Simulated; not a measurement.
# InTe from its elements: all-electron against pseudopotential results

```
In Te
1.0
     0.00000    3.14369    3.14369
     3.14369    0.00000    3.14369
     3.14369    3.14369    0.00000
In Te
1 1
Direct
  0.00000 0.00000 0.00000
  0.50000 0.50000 0.50000
```

The cell comes from a relaxation on PAW files under the same functional, begun from a database entry that needn't be the ground state.

All numbers are PBE results (scalar-relativistic) from the program, with a Γ-centred 12×12×12 k mesh, Fermi–Dirac smearing of 0.05 eV, no spin polarisation. Methods: LAPW: all electrons, basis error target 0.5 meV/atom; PAW: frozen-core files, cutoff 420 eV; crystal datasets: all electrons, by PAW datasets that the program makes for each cell.

The elements are taken as In bct, Te trigonal Te, each relaxed on PAW files under the same functional and computed by the same method as the compound; zero-point and thermal terms are left out. PBE lacks dispersion, which leaves layered or molecular solids underbound, be they references or the compound itself.

Spin–orbit coupling is left out, which matters for the heavy atoms.

Give the formation energy by each method, with the residual pressure at this cell and the LAPW gap.



```csv
method,ΔE(formation) (eV/atom),P at this cell (GPa),gap (eV)
LAPW,-0.294,0.00,0.00
PAW,-0.295,0.00,–
crystal datasets,-0.294,0.00,–
```

Give the LAPW value for one formula unit in kJ/mol.

-0.294 eV/atom × 2 atoms × 96.485 kJ/(mol·eV) = -56.7 kJ/mol, at zero temperature and without zero-point motion.

Run times: 3 timed runs behind this (inputs of 2 atoms) needed 6.3 to 31 s of wall time each, on one thread of Arm Neoverse V2. Launch command: `dft run input.yaml --threads 1 --pin off --max-ram 2048MiB --backend cpu --events-out ev --progress --plain --runs-dir out`. The hosts were shared with other jobs. The program was a development build.
